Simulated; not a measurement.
An input:

```yaml
crystal:
  lattice:
    - [14.0, 0.0, 0.0]
    - [0.0, 14.4, 0.0]
    - [0.0, 0.0, 14.8]
  atoms:
    - { symbol: Pd, position: [0.5, 0.5, 0.5], spin: 0.01 }
  symmetry: { detect: false, time_reversal: true }
hamiltonian:
  xc: r2scan
  pseudopotentials:
    kind: paw
    paw:
      Pd: "pseudopotentials/Pd.paw"
basis:
  ecutwfc: 500
  fft_grid_basis: typed
kpoints:
  mp_grid: { grid: [1, 1, 1], shift: [0, 0, 0] }
magnetization:
  spin_polarized: true
scf:
  occupations: { method: fermi_dirac, width: 0.01 }
```

and its output:

```
Engine: dft, aarch64-unknown-linux-gnu
Pseudopotentials: kind: paw
Pseudopotential: Pd, paw, valence charge 18, recommended cutoff 500 eV (meta_gga) 
Functional definition: r2SCAN
  parameter k0 = 0.174
  parameter k1 = 0.065
  parameter a1 = 4.9479
  exchange = r2scan_x(k0 = k0, k1 = k1, a1 = a1)
  correlation = r2scan_c
Crystal: 1 atoms, lattice volume = 2983.680 Å³
Basis set: ecut = 500 eV, 75747 PW (Γ), exchange–correlation on 432×432×432 points (64 copies of the dense FFT grid, shifted against one another)
Bands: 14, of which v1, the nominal top of the filled ones, is band 9 counted from 1 (8 counted from 0)
Symmetry: 1 space group operations
k-points: 1
Non-local potential: Pd, projectors of the file, l = 0: 2, l = 1: 2, l = 2: 2, l = 3: 1
PAW form: soft (Blöchl's): semilocal exchange-correlation on the pseudo side does not see the compensation charge
PAW frozen core: Pd, regenerated for the run's functional (the file was generated under x = pbe(κ = 0.804, μ = 0.2195149727645171), c = pbe(β = 0.06672455060314922))
PAW one-centre angular grid: Pd, 590 points (default); XC on 160 Gauss nodes
Initial density: superposition of atomic densities (neutral atoms: chi_scale 0, normalization atom)
Starting moments: Σ|m| = 0.01 μB on 1 of 1 site
Initial wavefunctions: pseudopotential atomic-orbital guess
Functional: x = r2scan, c = r2scan; τ floored in thin density (d = 2e-4 eV/Å³)
iter 1 solved again at ethr=3.48e-4 eV; its pass at ethr=3.10e-3 eV (dr2=6.27e-2 eV) is discarded
SCF iter   1: F=—  HF=-6981.670831 eV  |F-HF|=—  |Δ(HF+E_count)|=         —  Δρ=7.19e-4 (↑6.51e-4 ↓7.19e-4)  dr2=6.71e-2  dr2_τ=1.25e-3  dr2_m=5.80e-5  M=0.000 μB ∫|m|=0.002 μB  β_m=0.30  ethr=3.48e-4  ⟨swp⟩=1.0  Hψ=238  notcnv=0
spin=Collinear: Resta preconditioning applied to the charge; magnetization (m = ρ↑ − ρ↓) channel mixes plain (no charge-response kernel on spin).
SCF iter   2: F=—  HF=-6981.652545 eV  |F-HF|=—  |Δ(HF+E_count)|=   1.83e-2  Δρ=3.41e-4 (↑3.41e-4 ↓3.40e-4)  dr2=5.74e-3  dr2_τ=3.38e-4  dr2_m=3.07e-5  M=0.000 μB ∫|m|=0.001 μB  β_m=0.30  ethr=3.48e-4  ⟨swp⟩=3.0  Hψ=50  notcnv=0  κ⁻¹=1.0e0(r=1)
SCF iter   3: F=—  HF=-6981.651250 eV  |F-HF|=—  |Δ(HF+E_count)|=   1.29e-3  Δρ=2.07e-4 (↑2.07e-4 ↓2.02e-4)  dr2=1.78e-3  dr2_τ=3.09e-5  dr2_m=1.62e-5  M=0.000 μB ∫|m|=0.001 μB  β_m=0.30  ethr=3.19e-5  ⟨swp⟩=3.0  Hψ=48  notcnv=0  κ⁻¹=1.5e-2(r=2)
SCF iter   4: F=—  HF=-6981.650458 eV  |F-HF|=—  |Δ(HF+E_count)|=   7.92e-4  Δρ=3.88e-5 (↑3.88e-5 ↓1.60e-5)  dr2=4.76e-5  dr2_τ=2.76e-6  dr2_m=8.57e-6  M=0.000 μB ∫|m|=0.001 μB  β_m=0.30  ethr=9.90e-6  ⟨swp⟩=4.0  Hψ=64  notcnv=0  κ⁻¹=2.5e-6(r=3)
SCF iter   5: F=—  HF=-6981.650560 eV  |F-HF|=—  |Δ(HF+E_count)|=   1.02e-4  Δρ=5.11e-5 (↑2.81e-5 ↓5.11e-5)  dr2=1.55e-4  dr2_τ=2.57e-6  dr2_m=4.58e-6  M=0.000 μB ∫|m|=0.001 μB  β_m=0.30  ethr=2.65e-7  ⟨swp⟩=2.0  Hψ=56  notcnv=0
Mixer restart at iter 5: flushing history
spin-set hold released at iteration 5 (site moments contracting): the magnetisation degrees of freedom join the quasi-Newton model from the next iteration; the mixer history was flushed
SCF iter   6: F=—  HF=-6981.650516 eV  |F-HF|=—  |Δ(HF+E_count)|=   4.38e-5  Δρ=1.34e-5 (↑9.17e-6 ↓1.34e-5)  dr2=1.75e-6  dr2_τ=7.28e-7  dr2_m=2.46e-6  M=0.000 μB ∫|m|=0.000 μB  β_m=0.30  ethr=2.65e-7  ⟨swp⟩=2.0  Hψ=44  notcnv=0  κ⁻¹=1.0e0(r=1)
SCF iter   7: F=—  HF=-6981.650517 eV  |F-HF|=—  |Δ(HF+E_count)|=   7.39e-7  Δρ=8.84e-6 (↑6.93e-6 ↓8.84e-6)  dr2=6.87e-7  dr2_τ=2.65e-8  dr2_m=1.30e-6  M=0.000 μB ∫|m|=0.000 μB  β_m=0.30  ethr=9.71e-9  ⟨swp⟩=2.0  Hψ=46  notcnv=0  κ⁻¹=6.2e-3(r=2)
SCF iter   8: F=—  HF=-6981.650517 eV  |F-HF|=—  |Δ(HF+E_count)|=   1.06e-7  Δρ=3.71e-6 (↑3.71e-6 ↓3.54e-6)  dr2=1.05e-7  dr2_τ=5.72e-9  dr2_m=3.18e-7  M=0.000 μB ∫|m|=0.000 μB  β_m=0.30  ethr=3.81e-9  ⟨swp⟩=2.5  Hψ=46  notcnv=0  κ⁻¹=2.2e-3(r=3)
SCF iter   9: F=—  HF=-6981.650517 eV  |F-HF|=—  |Δ(HF+E_count)|=   7.71e-8  Δρ=8.20e-7 (↑8.20e-7 ↓6.38e-7)  dr2=7.77e-9  dr2_τ=3.55e-10  dr2_m=1.09e-8  M=0.000 μB ∫|m|=0.000 μB  β_m=0.30  ethr=5.56e-10  ⟨swp⟩=2.0  Hψ=54  notcnv=0  κ⁻¹=1.7e-5(r=4)
SCF iter  10: F=—  HF=-6981.650517 eV  |F-HF|=—  |Δ(HF+E_count)|=   4.71e-9  Δρ=1.66e-7 (↑1.66e-7 ↓1.60e-7)  dr2=4.18e-10  dr2_τ=5.43e-11  dr2_m=5.75e-10  M=0.000 μB ∫|m|=0.000 μB  β_m=0.30  ethr=4.32e-11  ⟨swp⟩=2.5  Hψ=59  notcnv=0  κ⁻¹=4.2e-6(r=5)
SCF iter  11: F=—  HF=-6981.650517 eV  |F-HF|=—  |Δ(HF+E_count)|=   3.13e-9  Δρ=3.58e-8 (↑3.58e-8 ↓3.58e-8)  dr2=8.47e-12  dr2_τ=1.97e-12  dr2_m=3.23e-11  M=0.000 μB ∫|m|=0.000 μB  β_m=0.30  ethr=2.32e-12  ⟨swp⟩=2.5  Hψ=59  notcnv=0  κ⁻¹=2.3e-7(r=6)
SCF iter  12: F=-6981.650517 eV  HF=-6981.650517 eV  |F-HF|=4.73e-11  |Δ(HF+E_count)|=  8.64e-11  Δρ=2.44e-8 (↑1.93e-8 ↓2.44e-8)  dr2=1.05e-12  dr2_τ=8.62e-13  dr2_m=1.22e-11  M=0.000 μB ∫|m|=0.000 μB  ethr=1.00e-12  ⟨swp⟩=2.0  Hψ=49  notcnv=0
SCF 1 converged in 12 iterations: F = -6981.650517 eV  dr2 = 1.05e-12
iteration 12: the least curvature of the free energy that was read at this close is -0.096 (0.055 in the run's own bands): the free energy falls along a way that was tried
Following a way down from the converged state, stage 1: an SCF sets out from the point that it leads to. Its free energy F lies at F - F(close) = -1.185e-3 eV
Initial density: handed on by an earlier stage of this run
Starting moments: Σ|m| = 0.01 μB on 1 of 1 site; this step starts from the density that it was given
Initial wavefunctions: those handed on with the density
SCF iter   1: F=—  HF=-6981.652569 eV  |F-HF|=—  |Δ(HF+E_count)|=         —  Δρ=1.24e-4 (↑1.24e-4 ↓1.23e-4)  dr2=1.99e-3  dr2_τ=2.81e-5  dr2_m=9.83e-6  M=0.000 μB ∫|m|=0.207 μB  ethr=5.56e-6  ⟨swp⟩=5.0  Hψ=283  notcnv=0
spin=Collinear: Resta preconditioning applied to the charge; magnetization (m = ρ↑ − ρ↓) channel mixes plain (no charge-response kernel on spin).
SCF iter   2: F=—  HF=-6981.653274 eV  |F-HF|=—  |Δ(HF+E_count)|=   7.06e-4  Δρ=1.12e-4 (↑1.07e-4 ↓1.12e-4)  dr2=1.05e-3  dr2_τ=1.61e-5  dr2_m=8.32e-5  M=0.000 μB ∫|m|=0.308 μB  ethr=5.56e-6  ⟨swp⟩=7.5  Hψ=261  notcnv=0
SCF iter   3: F=—  HF=-6981.653108 eV  |F-HF|=—  |Δ(HF+E_count)|=   1.66e-4  Δρ=4.58e-5 (↑4.58e-5 ↓4.00e-5)  dr2=1.91e-4  dr2_τ=3.19e-6  dr2_m=1.08e-5  M=0.000 μB ∫|m|=0.305 μB  ethr=5.56e-6  ⟨swp⟩=5.5  Hψ=179  notcnv=0
SCF iter   4: F=—  HF=-6981.653263 eV  |F-HF|=—  |Δ(HF+E_count)|=   1.55e-4  Δρ=9.72e-6 (↑9.72e-6 ↓4.18e-6)  dr2=5.74e-6  dr2_τ=1.16e-7  dr2_m=3.72e-7  M=0.000 μB ∫|m|=0.356 μB  ethr=1.06e-6  ⟨swp⟩=6.0  Hψ=167  notcnv=0
SCF iter   5: F=—  HF=-6981.653263 eV  |F-HF|=—  |Δ(HF+E_count)|=   8.95e-7  Δρ=3.03e-6 (↑8.34e-7 ↓3.03e-6)  dr2=4.24e-7  dr2_τ=8.63e-9  dr2_m=4.54e-8  M=0.000 μB ∫|m|=0.356 μB  ethr=3.19e-8  ⟨swp⟩=3.0  Hψ=115  notcnv=0
SCF iter   6: F=—  HF=-6981.653262 eV  |F-HF|=—  |Δ(HF+E_count)|=   2.59e-8  Δρ=6.31e-7 (↑6.31e-7 ↓3.64e-7)  dr2=1.47e-8  dr2_τ=3.50e-10  dr2_m=3.05e-9  M=0.000 μB ∫|m|=0.356 μB  ethr=5.56e-10  ⟨swp⟩=1.0  Hψ=70  notcnv=0
SCF iter   7: F=—  HF=-6981.653263 eV  |F-HF|=—  |Δ(HF+E_count)|=   4.26e-8  Δρ=2.94e-7 (↑2.66e-7 ↓2.94e-7)  dr2=4.51e-9  dr2_τ=1.24e-10  dr2_m=1.18e-9  M=0.000 μB ∫|m|=0.356 μB  ethr=8.16e-11  ⟨swp⟩=1.5  Hψ=94  notcnv=0
SCF iter   8: F=—  HF=-6981.653263 eV  |F-HF|=—  |Δ(HF+E_count)|=   6.65e-8  Δρ=3.77e-7 (↑2.99e-7 ↓3.77e-7)  dr2=6.75e-9  dr2_τ=1.71e-10  dr2_m=1.89e-9  M=0.000 μB ∫|m|=0.356 μB  ethr=2.51e-11  ⟨swp⟩=2.5  Hψ=114  notcnv=0
SCF iter   9: F=—  HF=-6981.653263 eV  |F-HF|=—  |Δ(HF+E_count)|=   2.16e-7  Δρ=6.07e-7 (↑5.33e-7 ↓6.07e-7)  dr2=7.11e-9  dr2_τ=5.81e-10  dr2_m=6.72e-9  M=0.000 μB ∫|m|=0.356 μB  ethr=2.51e-11  ⟨swp⟩=3.5  Hψ=138  notcnv=0
SCF iter  10: F=—  HF=-6981.653264 eV  |F-HF|=—  |Δ(HF+E_count)|=   1.42e-6  Δρ=9.56e-7 (↑9.56e-7 ↓9.15e-7)  dr2=4.98e-8  dr2_τ=3.89e-9  dr2_m=7.65e-9  M=0.000 μB ∫|m|=0.360 μB  ethr=2.51e-11  ⟨swp⟩=5.5  Hψ=162  notcnv=0
SCF iter  11: F=—  HF=-6981.653264 eV  |F-HF|=—  |Δ(HF+E_count)|=   4.58e-9  Δρ=3.24e-7 (↑3.24e-7 ↓2.83e-7)  dr2=7.04e-9  dr2_τ=3.09e-10  dr2_m=7.03e-10  M=0.000 μB ∫|m|=0.360 μB  ethr=2.51e-11  ⟨swp⟩=1.0  Hψ=90  notcnv=0
SCF iter  12: F=—  HF=-6981.653264 eV  |F-HF|=—  |Δ(HF+E_count)|=   1.51e-8  Δρ=2.38e-7 (↑2.38e-7 ↓2.07e-7)  dr2=6.71e-10  dr2_τ=3.06e-11  dr2_m=1.18e-9  M=0.000 μB ∫|m|=0.360 μB  ethr=2.51e-11  ⟨swp⟩=1.0  Hψ=87  notcnv=0
SCF iter  13: F=—  HF=-6981.653265 eV  |F-HF|=—  |Δ(HF+E_count)|=   3.25e-7  Δρ=8.15e-7 (↑7.28e-7 ↓8.15e-7)  dr2=5.52e-8  dr2_τ=1.76e-9  dr2_m=3.51e-9  M=0.000 μB ∫|m|=0.361 μB  ethr=3.73e-12  ⟨swp⟩=3.5  Hψ=152  notcnv=0
SCF iter  14: F=—  HF=-6981.653265 eV  |F-HF|=—  |Δ(HF+E_count)|=   2.64e-9  Δρ=2.55e-7 (↑2.55e-7 ↓2.23e-7)  dr2=4.44e-9  dr2_τ=1.04e-10  dr2_m=6.88e-10  M=0.000 μB ∫|m|=0.361 μB  ethr=3.73e-12  ⟨swp⟩=1.0  Hψ=92  notcnv=0
SCF iter  15: F=—  HF=-6981.653265 eV  |F-HF|=—  |Δ(HF+E_count)|=   2.14e-8  Δρ=2.71e-7 (↑2.71e-7 ↓2.44e-7)  dr2=3.26e-9  dr2_τ=6.81e-11  dr2_m=1.04e-9  M=0.000 μB ∫|m|=0.361 μB  ethr=3.73e-12  ⟨swp⟩=1.0  Hψ=101  notcnv=0
```

The run was cut off at its time limit.

Time and hardware: the run behind this was stopped at its time limit after 27 min of wall time on 4 threads of Arm Neoverse V2, with a peak memory of 5.6 GiB. The command was `dft run input.yaml --threads 4 --pin off --max-ram 8192MiB --backend cpu --events-out ev --progress --plain --runs-dir out`. The host was shared with other jobs. The program was a development build.
